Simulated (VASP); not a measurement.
# ZnCu: kinetic-energy density

ZnCu, Pm-3m (no. 221), 2 atoms in the cell. PBE; PAW potentials Zn, Cu (PBE set).

## Input

INCAR:
```
ALGO = Normal
EDIFF = 1E-7
ENCUT = 520
ISIF = 2
ISMEAR = 1
LASPH = T
LCHARG = T
LREAL = F
LTAU = T
LWAVE = F
NELM = 100
PREC = Accurate
SIGMA = 0.1
```

KPOINTS:
```
k-points
0
Gamma
  8 8 8
```

POSCAR:
```
ZnCu
1.0
    2.9450000000      0.0000000000      0.0000000000
    0.0000000000      2.9450000000      0.0000000000
    0.0000000000      0.0000000000      2.9450000000
Zn Cu
1 1
Direct
    0.5000000000      0.5000000000      0.5000000000
    0.0000000000      0.0000000000      0.0000000000
```

Commands:
```
cat potpaw_PBE.64/Zn/POTCAR potpaw_PBE.64/Cu/POTCAR > POTCAR
mpirun -np 1 vasp_std > vasp.out
```

## Result

- Kinetic energy of the pseudo orbitals (eV): 241.79

VASP 6.6.1 took 9.3 s on 1 core (Intel Xeon Platinum 8488C (Sapphire Rapids)), a shared host.
